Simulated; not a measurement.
All numbers below come from DFT PBE, scalar-relativistic, plane waves, PAW. Several structures of Sc2AlF3 were relaxed, and the powder pattern of one of them was computed from 10° to 70° in 2θ (λ = 1.5406 Å; lines under 1 % are left out).

Cu Kα1 powder pattern (kinematic, no thermal factors).
2θ (°) (relative intensity): 14.82 (100), 22.31 (27), 29.89 (4), 32.41 (7), 34.99 (23), 37.62 (5), 38.95 (47), 43.99 (57), 45.16 (51), 45.52 (1), 45.83 (4), 47.79 (16), 49.86 (5), 50.93 (10), 53.66 (3), 55.11 (2), 56.41 (15), 60.18 (6), 63.57 (14), 65.78 (14), 66.06 (2), 67.85 (5)

**Question.** Which structure gives it?
1.

```cif
data_structure
_symmetry_space_group_name_H-M 'R-3m:H'
_symmetry_Int_Tables_number 166
_cell_length_a 5.0898
_cell_length_b 5.0898
_cell_length_c 15.2883
_cell_angle_alpha 90.000
_cell_angle_beta 90.000
_cell_angle_gamma 120.000
_cell_volume 343.00
loop_
_atom_site_label
_atom_site_type_symbol
_atom_site_symmetry_multiplicity
_atom_site_Wyckoff_symbol
_atom_site_fract_x
_atom_site_fract_y
_atom_site_fract_z
_atom_site_occupancy
Sc1 Sc 6 c 0.00000 0.00000 0.25776 1
Al1 Al 3 a 0.00000 0.00000 0.00000 1
F1 F 9 d 0.83333 0.66667 0.16667 1
```

2.

```cif
data_structure
_symmetry_space_group_name_H-M 'P4mm'
_symmetry_Int_Tables_number 99
_cell_length_a 2.8370
_cell_length_b 2.8370
_cell_length_c 11.9457
_cell_angle_alpha 90.000
_cell_angle_beta 90.000
_cell_angle_gamma 90.000
_cell_volume 96.15
loop_
_atom_site_label
_atom_site_type_symbol
_atom_site_symmetry_multiplicity
_atom_site_Wyckoff_symbol
_atom_site_fract_x
_atom_site_fract_y
_atom_site_fract_z
_atom_site_occupancy
Sc1 Sc 1 a 0.00000 0.00000 0.93192 1
Sc2 Sc 1 b 0.50000 0.50000 0.53581 1
Al1 Al 1 b 0.50000 0.50000 0.11524 1
F1 F 1 a 0.00000 0.00000 0.63549 1
F2 F 1 a 0.00000 0.00000 0.43975 1
F3 F 1 b 0.50000 0.50000 0.84178 1
```

3.

```cif
data_structure
_symmetry_space_group_name_H-M 'P6/mmm'
_symmetry_Int_Tables_number 191
_cell_length_a 5.3419
_cell_length_b 5.3419
_cell_length_c 3.4573
_cell_angle_alpha 90.000
_cell_angle_beta 90.000
_cell_angle_gamma 120.000
_cell_volume 85.44
loop_
_atom_site_label
_atom_site_type_symbol
_atom_site_symmetry_multiplicity
_atom_site_Wyckoff_symbol
_atom_site_fract_x
_atom_site_fract_y
_atom_site_fract_z
_atom_site_occupancy
Sc1 Sc 2 c 0.33333 0.66667 0.00000 1
Al1 Al 1 a 0.00000 0.00000 0.00000 1
F1 F 3 g 0.50000 0.00000 0.50000 1
```

**Answer.** 2. Its strongest line, at 2θ = 14.82°, has d = λ/(2 sin θ) = 5.973 Å and is the (0 0 2) reflection of the conventional P4mm cell with a = 2.837 Å, c = 11.946 Å. The others have their strongest lines at 23.3° (1); 42.7° (3).

The cells needn't be stable.
